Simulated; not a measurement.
Computed with an electronic-structure code, DFT PBE, scalar-relativistic, plane waves, PAW. All cells share a 420 eV cutoff and Γ-centred k meshes spaced about 0.3 Å⁻¹ or finer (0.25 for metals, 2π included). No spin polarisation in the final relaxations.

Temperature and zero-point effects are left out. All come from trial cells, and lower structures may exist.

**Question.** These unrelaxed guesses for Tl2Cu2GeTe are each relaxed within their symmetry. Order them by the energy at which they end, lowest first.
A.

Space group Pmm2 (No. 25). a = 4.398 Å, b = 4.480 Å, c = 7.760 Å, α = 90.00°, β = 90.00°, γ = 90.00°
```csv
atom,site,symmetry,x,y,z
Tl,1a,mm2,0.0000,0.0000,0.0034
Tl,1b,mm2,0.0000,0.5000,0.4965
Cu,1d,mm2,0.5000,0.5000,0.1728
Cu,1c,mm2,0.5000,0.0000,0.6597
Ge,1d,mm2,0.5000,0.5000,0.8354
Te,1c,mm2,0.5000,0.0000,0.3322
```

B.

Space group P4mm (No. 99). a = 5.436 Å, b = 5.436 Å, c = 5.752 Å, α = 90.00°, β = 90.00°, γ = 90.00°
```
atom  site  symmetry       x       y       z
  Tl    2c      2mm. 0.5000  0.0000  0.8916
  Cu    2c      2mm. 0.5000  0.0000  0.3016
  Ge    1b       4mm  0.5000  0.5000  0.4558
  Te    1a       4mm  0.0000  0.0000  0.0574
```

C.

Space group P-3m1 (No. 164). a = 4.400 Å, b = 4.400 Å, c = 8.180 Å, α = 90.00°, β = 90.00°, γ = 120.00°
| atom | site | symmetry | x | y | z |
| --- | --- | --- | --- | --- | --- |
| Tl | 2d | 3m. | 0.6667 | 0.3333 | 0.7800 |
| Cu | 2d | 3m. | 0.6667 | 0.3333 | 0.4400 |
| Ge | 1b | -3m. | 0.0000 | 0.0000 | 0.5000 |
| Te | 1a | -3m. | 0.0000 | 0.0000 | 0.0000 |

**Answer.** C (ends in P-3m1, 0 meV/atom), A (ends in Pmm2, 64 meV/atom), B (ends in P4mm, 117 meV/atom).

No dispersion correction is applied, so the spacing and binding between layers, chains or molecules are poorly described (P4mm), and this can change margins and order among such cells. Spin–orbit coupling, which can matter for Te and Tl, is left out. With atoms moved at random, P-3m1 came back. Without a clear test, and held by symmetry: Pmm2 and P4mm. Some types were kept out of the candidates beforehand, so the set may lack a known form.

Timing: 6 of the runs behind this (PBE cell relaxation; inputs of 6 atoms) took 17 to 94 s of wall time each (median 50 s), on one thread of AMD EPYC 9R45 (Zen 5). Launch command: `dft run input.yaml --threads 1 --pin off --max-ram 2560MiB --backend cpu --events-out ev --progress --plain --runs-dir out`. The hosts were shared, so the times are rough. The program was a development build.
